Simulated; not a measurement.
Ga2AsP, ordered on the zincblende lattice (Pmn2_1) with 8 atoms a cell at its r2SCAN geometry, run in a plane-wave code at 3 levels of theory. (Calculated; spin-unpolarised; the phase may be known or hypothetical.)

The r2SCAN input:
```yaml
crystal:
  lattice:
    - [3.931657012, 0.0, 0.0]
    - [0.0, 7.8625377983, 0.0]
    - [0.0, 0.0, 5.5514746501]
  atoms:
    - { symbol: P, position: [0.0, 0.3789304982, 6.64985e-05] }
    - { symbol: Ga, position: [0.5, 0.3815159764, 0.241901185] }
    - { symbol: P, position: [0.5, 0.6210695018, 0.5000664985] }
    - { symbol: Ga, position: [0.0, 0.6184840236, 0.741901185] }
    - { symbol: As, position: [0.0, 0.8715428762, -0.000226769] }
    - { symbol: Ga, position: [0.5, 0.8681409932, 0.2582590855] }
    - { symbol: As, position: [0.5, 0.1284571238, 0.499773231] }
    - { symbol: Ga, position: [0.0, 0.1318590068, 0.7582590855] }
kpoints:
  mp_grid: { grid: [6, 4, 6] }
  band_path:
    path:
      - [0.0, 0.0, 0.0]
      - [0.5, 0.0, 0.0]
      - [0.5, 0.5, 0.0]
      - [0.0, 0.5, 0.0]
      - [0.0, 0.0, 0.5]
      - [0.5, 0.0, 0.5]
      - [0.5, 0.5, 0.5]
      - [0.0, 0.5, 0.5]
    npoints: 1
hamiltonian:
  xc: r2scan
scf:
  occupations: { method: fixed }
  n_extra_bands: 6
output:
  forces: true
  stress: true
  eigenvalues: true
```

Main results, then, where recorded, the levels near the gap in eV from the Fermi energy (columns number the bands from 0), one row a point of the path (Γ, X, S, Y, Z, U, R, T):
```
Crystal: 8 atoms, lattice volume = 171.612 Å³
Symmetry: 4 space group operations
Space group: Pmn21 (ITA 31)
```
```
Basis set: ecut = 500 eV, 4359 PW (Γ)
k-points: 48 of 144 (time reversal used)
SCF 1 converged in 8 iterations: F = -26412.429428 eV  dr2 = 2.68e-8
Free energy (F): -26412.429428 eV
Fermi energy:    7.487487 eV
--- Forces (eV/Å), atoms counted from 1 ---
  atom   1  P       0.00000      0.00078    -0.00147
  atom   2  Ga      0.00000    -0.00005      0.00068
  atom   3  P       0.00000    -0.00078    -0.00147
  atom   4  Ga      0.00000      0.00005      0.00068
  atom   5  As      0.00000    -0.00130      0.00125
  atom   6  Ga      0.00000    -0.00003    -0.00046
  atom   7  As      0.00000      0.00130      0.00125
  atom   8  Ga      0.00000      0.00003    -0.00046
--- Stress (GPa, compression-positive) ---
        0.001492       0.000000       0.000000
        0.000000      -0.003039       0.000000
        0.000000       0.000000      -0.002854
  P = ⅓ Tr σ = -0.0015 GPa (-0.015 kbar)
```
```tsv
band_41	band_42	band_43	band_44	band_45	band_46	band_47	band_48
-1.396	-1.273	-0.076	-0.072	0.000	1.580	1.737	1.907
-2.851	-2.804	-2.804	-1.311	-1.311	1.755	1.755	1.961
-3.082	-2.687	-2.687	-2.534	-2.534	2.881	2.881	3.044
-2.227	-1.519	-1.371	-0.564	-0.104	2.056	2.494	2.930
-1.841	-1.203	-1.203	-1.117	-1.117	1.582	1.582	2.328
-3.547	-1.242	-1.242	-1.233	-1.233	1.621	1.621	4.749
-3.256	-2.166	-2.166	-1.953	-1.953	3.410	3.410	3.664
-1.851	-1.686	-1.686	-1.257	-1.257	2.621	2.621	2.890
```

r2SCAN gives a direct gap of 1.58 eV at Γ. The lowest empty level at Z lies only 1 meV higher, so the place of the conduction bottom isn't settled.

HSE06. Against the first input these blocks differ (the band path and keys that only write files left aside):
```yaml
kpoints:
  mp_grid: { grid: [4, 2, 4] }
hamiltonian:
  xc: hse06
```

```
Basis set: ecut = 420 eV, 3389 PW (Γ)
k-points: 18 of 32 (time reversal used)
SCF 1 stopped early in 3 iterations: F = -26358.517578 eV  dr2 = 1.05e-4
Exchange kernel: α = 0.2500, screened, ω = 0.2079 Å⁻¹, Wigner–Seitz truncation, v(0) = 1037.5452 eV·Å³, q-mesh 4×2×4
SCF 2 stopped early in 8 iterations: F = -26364.196324 eV  dr2 = 1.82e-6
hybrid outer 1: dexx = +4.180e-2 eV, tail = 2.11e-4 eV
SCF 3 converged in 7 iterations: F = -26364.196002 eV  dr2 = 1.20e-9
hybrid outer 2: dexx = +5.618e-6 eV, tail = 1.14e-7 eV, Δε = 3.16e-3 eV, ΔF = 1.81e-3 eV/Å
SCF 4 converged in 2 iterations: F = -26364.196001 eV  dr2 = 2.10e-9
hybrid outer 3: dexx = +3.205e-9 eV, tail = 4.51e-9 eV, Δε = 8.29e-5 eV, ΔF = 1.71e-5 eV/Å
Free energy (F): -26364.196001 eV
Fermi energy:    7.291820 eV
--- Forces (eV/Å), atoms counted from 1 ---
  atom   1  P       0.00000    -0.00353    -0.00038
  atom   2  Ga      0.00000    -0.00902    -0.00018
  atom   3  P       0.00000      0.00353    -0.00038
  atom   4  Ga      0.00000      0.00902    -0.00018
  atom   5  As      0.00000      0.00306    -0.00077
  atom   6  Ga      0.00000      0.00879      0.00132
  atom   7  As      0.00000    -0.00306    -0.00077
  atom   8  Ga      0.00000    -0.00879      0.00132
--- Stress (GPa, compression-positive) ---
        0.992912       0.000000       0.000000
        0.000000       1.066945       0.000000
        0.000000       0.000000       0.198538
  P = ⅓ Tr σ = 0.7528 GPa (7.528 kbar)
```
```tsv
band_41	band_42	band_43	band_44	band_45	band_46	band_47	band_48
-1.463	-1.326	-0.082	-0.065	0.000	2.008	2.087	2.342
-2.978	-2.923	-2.923	-1.366	-1.366	2.093	2.093	2.377
-3.214	-2.807	-2.807	-2.625	-2.625	3.301	3.301	3.478
-2.330	-1.571	-1.388	-0.600	-0.099	2.481	2.896	3.437
-1.928	-1.234	-1.234	-1.160	-1.160	2.017	2.017	2.768
-3.709	-1.296	-1.296	-1.271	-1.271	2.051	2.051	5.273
-3.394	-2.260	-2.260	-2.013	-2.013	3.916	3.916	4.157
-1.944	-1.715	-1.715	-1.301	-1.301	3.087	3.087	3.348
```

HSE06 gives a direct gap of 2.01 eV at Γ. The lowest empty level at Z lies only 10 meV higher, so the place of the conduction bottom isn't settled. The mean pressure at these positions is +0.8 GPa, compression counted positive. (The program warns that its thresholds are loose for a hybrid's stress.)

Problem. Another run on the same cell gave
```
Basis set: ecut = 420 eV, 3389 PW (Γ)
k-points: 18 of 32 (time reversal used)
SCF 1 stopped early in 3 iterations: F = -26358.517465 eV  dr2 = 1.05e-4
SCF 2 stopped early in 7 iterations: F = -26364.631047 eV  dr2 = 1.41e-5
hybrid outer 1: dexx = +5.718e-2 eV, tail = 2.41e-4 eV
SCF 3 converged in 6 iterations: F = -26364.630888 eV  dr2 = 1.03e-9
hybrid outer 2: dexx = +1.121e-5 eV, tail = 1.78e-7 eV, Δε = 3.90e-3 eV, ΔF = 2.61e-3 eV/Å
SCF 4 converged in 2 iterations: F = -26364.630888 eV  dr2 = 1.22e-9
hybrid outer 3: dexx = +4.373e-9 eV, tail = 3.28e-9 eV, Δε = 1.07e-4 eV, ΔF = 5.70e-5 eV/Å
Free energy (F): -26364.630888 eV
Fermi energy:    6.951980 eV
--- Forces (eV/Å), atoms counted from 1 ---
  atom   1  P       0.00000    -0.00275    -0.00152
  atom   2  Ga      0.00000    -0.00879      0.00061
  atom   3  P       0.00000      0.00275    -0.00152
  atom   4  Ga      0.00000      0.00879      0.00061
  atom   5  As      0.00000      0.00223      0.00030
  atom   6  Ga      0.00000      0.00839      0.00062
  atom   7  As      0.00000    -0.00223      0.00030
  atom   8  Ga      0.00000    -0.00839      0.00062
--- Stress (GPa, compression-positive) ---
        0.752338       0.000000       0.000000
        0.000000       0.827475       0.000000
        0.000000       0.000000      -0.009258
  P = ⅓ Tr σ = 0.5235 GPa (5.235 kbar)
```
```tsv
band_41	band_42	band_43	band_44	band_45	band_46	band_47	band_48
-1.492	-1.353	-0.083	-0.045	0.000	2.642	2.758	3.019
-3.019	-2.962	-2.962	-1.392	-1.392	2.753	2.753	3.044
-3.265	-2.847	-2.847	-2.661	-2.661	3.978	3.978	4.159
-2.372	-1.590	-1.403	-0.612	-0.102	3.157	3.572	4.113
-1.965	-1.243	-1.243	-1.182	-1.182	2.668	2.668	3.438
-3.777	-1.319	-1.319	-1.281	-1.281	2.701	2.701	5.974
-3.449	-2.294	-2.294	-2.041	-2.041	4.600	4.600	4.845
-1.979	-1.730	-1.730	-1.327	-1.327	3.761	3.761	4.018
```
Which level of theory gave it?

Solution. It is PBE0, judged by the exchange loop and the size of the gap (a near hybrid could fit too), on 4×2×4; the blocks that differ from the first input, but for the band path:
```yaml
kpoints:
  mp_grid: { grid: [4, 2, 4] }
hamiltonian:
  xc: pbe0
```
The PBE0 gap is direct at Γ: 2.64 eV. The lowest empty level at Z lies only 26 meV higher, so the place of the conduction bottom isn't settled. The mean pressure at these positions is +0.5 GPa, compression counted positive. The stress of a hybrid is loosely converged here.

The hybrids run on coarser meshes, which limits their stresses and small splittings of levels.

Totals of different functionals can't be compared.

The runs are scalar-relativistic, without spin-orbit coupling.

Wall-clock times with 8 atoms in the input: r2SCAN single point, 23 s; PBE band structure, 30 s; PBE relaxation, 51 s; r2SCAN relaxation, 74 s; PBE0 single point, 2.2 min; HSE06 single point, 2.2 min. They ran on 4 threads of Arm Neoverse V2. Launch command: `dft run input.yaml --threads 4 --pin off --max-ram 6451MiB --backend cpu --events-out ev --progress --plain --runs-dir out`. Each time covers all that its run computed. The hosts were shared, so the times are rough. The program was a development build.
